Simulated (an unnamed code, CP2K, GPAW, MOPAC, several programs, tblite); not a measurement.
## Many methods on one cell: BeBr2 (CdCl2 type)

BeBr2 in the CdCl2 structure, relaxed with r2SCAN+rVV10 in the unnamed code, was computed with several methods. The symmetry is R-3m (No. 166, trigonal); a = 3.486 Å, c = 18.339 Å in the conventional setting, 21.44 Å³ an atom. Around Be lie 6 Br at 2.43 Å; around Br lie 3 Be at 2.43 Å. (Calculated; spin-unpolarised; the phase may be known or hypothetical.)

```cif
data_structure
_symmetry_space_group_name_H-M 'R-3m:H'
_symmetry_Int_Tables_number 166
_cell_length_a 3.4856
_cell_length_b 3.4856
_cell_length_c 18.3386
_cell_angle_alpha 90.000
_cell_angle_beta 90.000
_cell_angle_gamma 120.000
_cell_volume 192.95
loop_
_atom_site_label
_atom_site_type_symbol
_atom_site_symmetry_multiplicity
_atom_site_Wyckoff_symbol
_atom_site_fract_x
_atom_site_fract_y
_atom_site_fract_z
_atom_site_occupancy
Be1 Be 3 a 0.00000 0.00000 0.00000 1
Br1 Br 6 c 0.00000 0.00000 0.25883 1
```

Gaps and times are for a single point on this cell; volume and bulk modulus come from each method's own relaxation or energy curve at fixed shape, which is too stiff where a cell has free coordinates or axes. Times are rough, from shared hosts (Arm Neoverse V1), and each method has its own mesh and cell size. A double dagger marks a value from a curve with shape and coordinates held. PM6 (MOPAC), PM7 (MOPAC), GFN1-xTB (tblite), GFN2-xTB (tblite) treat a cluster of cells at its zone centre, which samples few k points: where these miss a band edge, the gap comes out too large for that reason alone. Gaps from k meshes are read at a limited set of points (mesh, symmetry points, PBE's band edges), so each method's own least gap may be somewhat smaller. xTB and the PM methods were fitted mostly to molecules, and can miss a solid's gap by electronvolts. Minimal bases can be far off for gaps. Curves at held shape can't give the bulk modulus of a layered or molecular crystal, so none is listed. GLLB-SC's gap includes the derivative discontinuity. d marks a direct gap, i an indirect one (no mark: not told apart), a dash a value that wasn't computed or didn't pass its checks.

```csv
method,kind,gap (eV),own volume (Å³/atom),bulk modulus (GPa),atoms computed,processor time
light PBE (260 eV and a coarse mesh),light plane-wave,3.96 i,–,–,3,0.88 s
PBE,semilocal,3.96 i,–,–,3,3.9 s
PBE/single zeta (GPAW),small basis,3.40 i,–,–,3,–
GFN1-xTB (tblite),tight binding,4.38,23.24‡,–,81,–
GFN2-xTB (tblite),tight binding,6.28,23.27‡,–,81,–
PM7 (MOPAC),semi-empirical,9.88,19.53‡,–,81,–
r2SCAN,semilocal,4.50 i,–,–,3,10 s
PM6 (MOPAC),semi-empirical,8.29,–,–,81,–
PBE/SZV (CP2K),small basis,3.37 i,–,–,3,–
PBE/DZVP (CP2K),small basis,4.05 i,–,–,3,–
GLLB-SC (GPAW),model potential,6.48,–,–,3,–
```

Against r2SCAN (4.50 eV) and with closed or daggered gaps left aside, the nearest gap at the points sampled is that of GFN1-xTB (tblite) (-0.12 eV) and the farthest that of PM7 (MOPAC) (+5.38 eV). r2SCAN is only a yardstick of convenience: semilocal gaps usually lie below measured ones, which GLLB-SC and hybrids aim to mend.

Spin-orbit coupling is left out.
